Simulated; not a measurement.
Here are 2 structures of BaFBr, each relaxed with r2SCAN (a PAW code). The cells were built from prototypes, so some may not be known phases; spin polarisation is off.

- Janus 1T monolayer: in-plane lattice: a = 4.418 Å, b = 4.418 Å, γ = 120.0°; thickness between the outer nuclei 2.68 Å. Ba is surrounded by 3 F at 2.68 Å and 3 Br at 3.16 Å; F is surrounded by 3 Ba at 2.68 Å; Br is surrounded by 3 Ba at 3.16 Å.
- Janus 2H monolayer: in-plane lattice: a = 4.224 Å, b = 4.224 Å, γ = 120.0°; thickness between the outer nuclei 3.13 Å. Around Ba lie 3 F at 2.67 Å and 3 Br at 3.18 Å; around F lie 3 Ba at 2.67 Å and 1 Br at 3.13 Å; around Br lie 1 F at 3.13 Å and 3 Ba at 3.18 Å.

**Question.** Which is lowest in energy with r2SCAN, and by how much?

**Answer.** Among these cells the lowest with r2SCAN is Janus 1T monolayer, 125 meV an atom below the next, Janus 2H monolayer. Other structures, not computed here, could lie lower.

**Question.** Does the order change among the functionals that relaxed these cells?

**Answer.** Not for the lowest cell. PBEsol, LDA, PBE agree on the lowest cell. PBEsol: Janus 1T monolayer 0, Janus 2H monolayer 113 meV an atom. LDA: Janus 1T monolayer 0, Janus 2H monolayer 110 meV an atom.

**Question.** What gaps does HSE06 give on these cells?

**Answer.** Janus 1T monolayer: 5.00 d (Γ); Janus 2H monolayer: 4.93 d (Γ) (eV; d direct, i indirect).

**Question.** What gaps does PBE give on these cells?

**Answer.** Janus 1T monolayer: 4.04 d (Γ); Janus 2H monolayer: 3.90 d (Γ) (eV; d direct, i indirect).

Spin-orbit coupling is left out.

The meshes of the hybrids are coarse, so their gaps aren't converged to the digits shown.

For some runs the program warns that the potential is rough where the density is thin, which bears on empty states near the vacuum.

Time and hardware: 16 timed runs behind this (inputs of 3 atoms) took 1.8 s to 2.5 min of wall time each (median 13 s), on 4 threads of AMD EPYC 9R45 (Zen 5) or Arm Neoverse V2. For example: PBE band structure (2 runs), 1.8 to 7.4 s each; PBEsol relaxation (2 runs), 4.6 to 9.8 s each; r2SCAN single point (2 runs), 3.2 to 13 s each; r2SCAN relaxation (2 runs), 13 to 30 s each; PBE relaxation (2 runs), 7.2 to 37 s each; HSE06 single point (2 runs), 62 s to 2.4 min each. Each time covers all that its run computed. The hosts were shared, so the times are rough. The program was a development build.
